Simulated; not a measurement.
**Energy, volume and coordination in Zr₃F₂**

Level of theory: DFT PBE, scalar-relativistic, plane waves, PAW. Settings: cutoff 420 eV, Γ-centred meshes spaced at most about 0.3 Å⁻¹, and about 0.25 Å⁻¹ or finer for metals (2π included), Gaussian smearing. No spin polarisation.

Temperature and zero-point effects are left out. Rows are sorted by volume; energies count from the lowest form computed. Coordination counts F atoms around Zr (those within 1.25 times the shortest such distance or 1.15 times the sum of covalent radii; a plus sign parts nearer from farther groups; a slash parts the counts of unlike sites). The table shows 5 of 7 forms computed.

| row | form | source | atoms | coordination | V (Å³/atom) | gap on mesh (eV) | ΔE (meV/atom) |
| --- | --- | --- | --- | --- | --- | --- | --- |
| 1 | R32 | invented | 5 | Zr 2+2 | 17.1 | 0 | 268 |
| 2 | I4/mmm | invented | 5 | Zr 2/4 | 17.8 | 0 | 366 |
| 3 | R-3c | invented | 10 | Zr 2 | 17.9 | 0 | 0 |
| 4 | Pm-3m | invented | 5 | Zr 2 | 18.3 | 0 | 844 |
| 5 | R-3m | invented | 5 | Zr 2 | 18.6 | 0 | ? |

The cell of row 5:

```
Zr F
1.0
     2.93471    1.69436    3.10952
    -2.93471    1.69436    3.10952
     0.00000   -3.38872    3.10952
Zr F
3 2
Direct
  0.50000 0.50000 0.00000
  0.00000 0.50000 0.50000
  0.50000 0.00000 0.50000
  0.50000 0.50000 0.50000
  0.00000 0.00000 0.00000
```

Question: How far above the lowest form does the open row lie?

Answer: 0.82 eV/atom, which puts it above row 2 and below row 4. Counting F atoms around Zr, row 5 and the lowest form (row 3) both have Zr 2.

An observed structure of this formula, if there is one, may be missing.

For metals, differences of a few meV/atom aren't resolved. Cells relaxed within their symmetry can be saddle points. Some structure types and database cells were kept out of the candidates from the start, so a known form may be missing.
